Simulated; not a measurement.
4 guesses for Sc3Cu and where they end

The calculation used DFT PBE, scalar-relativistic, plane waves, PAW. Settings: cutoff 420 eV, Γ-centred meshes spaced at most about 0.3 Å⁻¹, and about 0.25 Å⁻¹ or finer for metals (2π included), Gaussian smearing. No spin polarisation in the final relaxations.

Each guess was relaxed in cell and atoms at zero pressure, within the symmetry of its start. Temperature and zero-point effects are left out. Coordination counts all near atoms (those within 1.25 times the shortest distance at each site; a plus sign parts nearer from farther groups; a slash parts the counts of unlike sites).

```json
{"guess": "1", "made from": "GdPb3 type", "start group": "Pm-3m", "V start (Å³/atom)": "15.9", "end group": "Pm-3m (Cu3Au (L1_2))", "V end (Å³/atom)": "20.5", "coordination at the end": "Sc 12, Cu 12", "gap on mesh (eV)": "0", "E over the lowest end (meV/atom)": "25"}
{"guess": "2", "made from": "random cell", "start group": "P6/mmm", "V start (Å³/atom)": "17.0", "end group": "?", "V end (Å³/atom)": "?", "coordination at the end": "?", "gap on mesh (eV)": "?", "E over the lowest end (meV/atom)": "?"}
{"guess": "3", "made from": "random cell", "start group": "Fm-3m", "V start (Å³/atom)": "19.6", "end group": "Fm-3m (BiF3 (D0_3))", "V end (Å³/atom)": "20.5", "coordination at the end": "Sc 8+6, Cu 8+6", "gap on mesh (eV)": "0", "E over the lowest end (meV/atom)": "99"}
{"guess": "4", "made from": "random cell", "start group": "P-6m2", "V start (Å³/atom)": "17.4", "end group": "P-6m2", "V end (Å³/atom)": "21.9", "coordination at the end": "Sc 12/3+9, Cu 6+6", "gap on mesh (eV)": "0", "E over the lowest end (meV/atom)": "0"}
```

Guess 2 as it starts:

```xyz
4
Lattice="4.7657 0.0000 0.0000 -2.3829 4.1272 0.0000 0.0000 0.0000 3.4635" Properties=species:S:1:pos:R:3 pbc="T T T"
Sc    2.3829    0.0000    0.0000
Sc   -1.1914    2.0636    0.0000
Sc    1.1914    2.0636    0.0000
Cu    0.0000    0.0000    0.0000
```

Q: Predict the end of this guess and its energy over the lowest end.

A: It ends in space group P6/mmm (No. 191), with a = 5.966 Å, c = 2.827 Å, 21.8 Å³/atom and no gap. It lies 0.49 eV/atom over the lowest end, above guess 3 and so the highest of the set. Counting all near atoms, this end has Sc 8, Cu 8 and the lowest (guess 4) has Sc 12/3+9, Cu 6+6.

```yaml
crystal:
  lattice:
    - [5.96583, 0.00000, 0.00000]
    - [-2.98292, 5.16656, 0.00000]
    - [0.00000, 0.00000, 2.82724]
  atoms:
    - { symbol: Sc, position: [0.50000, 0.00000, 0.00000] }
    - { symbol: Sc, position: [0.00000, 0.50000, 0.00000] }
    - { symbol: Sc, position: [0.50000, 0.50000, 0.00000] }
    - { symbol: Cu, position: [0.00000, 0.00000, 0.00000] }
```

The zero of energy is the elements' standard structures at the same level; no fitted shifts are applied.

Q: Is the lowest end bound against the elements?

A: Too close to call: its formation energy is +0.01 eV/atom. The formation energy is too near zero to say whether this cell lies below the elements.

A magnetic state wasn't ruled out in cells without spin, among them Pm-3m, P6/mmm. Cells relaxed within their symmetry can be saddle points. A lower structure may well exist outside this small set. Some types were kept out of the candidates beforehand, so the set may lack a known form.

Time and hardware: 4 of the runs behind this (PBE cell relaxation; inputs of 4 atoms) took 47 s to 2.6 min of wall time each, on one thread of Intel Xeon at 2.7 GHz. Launch command: `dft run input.yaml --threads 1 --pin off --max-ram 2560MiB --backend cpu --events-out ev --progress --plain --runs-dir out`. The hosts were shared, so the times are rough. The program was a development build.
